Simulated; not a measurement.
An input and the part of its output that reports the observables at the nuclei.

The cell is an entry of the Crystallography Open Database (COD), relaxed with PBE at fixed cell and then changed (volume scaled by 0.94, ions relaxed).

```yaml
crystal:
  lattice:
    - [2.9064330988, 0.0, 0.0]
    - [-1.4532165494, 2.517044898, 0.0]
    - [0.0, 0.0, 5.4249478701]
  atoms:
    - { symbol: Nb, position: [0.3333333333, 0.6666666667, 0.25], spin: 2.0 }
    - { symbol: Nb, position: [0.6666666667, 0.3333333333, 0.75], spin: 2.0 }
    - { symbol: "N", position: [0.0, 0.0, 0.0] }
    - { symbol: "N", position: [0.0, 0.0, 0.5] }
magnetization:
  spin_polarized: true
kpoints:
  mp_grid: { grid: [18, 18, 9] }
scf:
  occupations: { method: fermi_dirac, width: 0.05 }
hamiltonian:
  xc: pbe
  pseudopotentials: { kind: paw }
output:
  forces: true
  stress: true
  populations: true
  efg:
    quadrupole_moments_barn: { Nb: -0.32, "N": 0.02044 }
    contact_densities: true
relax:
  f_tol: 0.02
  max_steps: 60
```

```sh
dft run input.yaml --threads 1 --pin off --max-ram 3072MiB --backend cpu --events-out ev --progress --plain --runs-dir out
```

The run relaxes the ions first, and the block belongs to the relaxed positions.

Of the output, the block on the nuclei alone is shown; the set-up, the SCF iterations, energies, forces and stress are cut.

```
--- PAW observables at the nuclei: V_zz in 10²¹ V/m², potentials from the cell's mean, atoms counted from 1 ---
  atom   1  Nb V_zz =    +3.501191   η = 0.0000   by run symmetry: allowed   C_q = -27.0907 MHz
            electrostatic potential = -6147.506936 V   contact ρ = 540905.571586 e/Å³   contact ρ_s (e/Å³): all electrons -0.000008, valence -0.000008
  atom   2  Nb V_zz =    +3.501191   η = 0.0000   by run symmetry: allowed   C_q = -27.0907 MHz
            electrostatic potential = -6147.506936 V   contact ρ = 540905.571586 e/Å³   contact ρ_s (e/Å³): all electrons -0.000008, valence -0.000008
  atom   3  N  V_zz =    -0.837836   η = 0.0000   by run symmetry: allowed   C_q = -0.4141 MHz
            electrostatic potential = -527.781371 V   contact ρ = 1414.082405 e/Å³   contact ρ_s (e/Å³): all electrons +0.000009, valence +0.000010
  atom   4  N  V_zz =    -0.837836   η = 0.0000   by run symmetry: allowed   C_q = -0.4141 MHz
            electrostatic potential = -527.781371 V   contact ρ = 1414.082405 e/Å³   contact ρ_s (e/Å³): all electrons +0.000009, valence +0.000010
```

The relaxation (1 step) took 18 s of wall time (18 s of CPU time) and 0.65 GiB at its peak, on 1 thread of AMD EPYC 9R14 (Zen 4) (x86_64; 16 cores open to the job, memory cap 3.0 GiB, no GPU), a shared host with a load of 0.3 a core.

The run finds no gap above 0.1 eV (a metal, or nearly one), so the gradients can move by 10 % or more with the k-mesh. Without spin–orbit coupling (the program notes it for Nb) the gradients can shift by some per cent, and by up to a factor of two, as the program warns. At this changed cell the PBE pressure is 29 GPa. The start moments die out, and the run ends without spin.
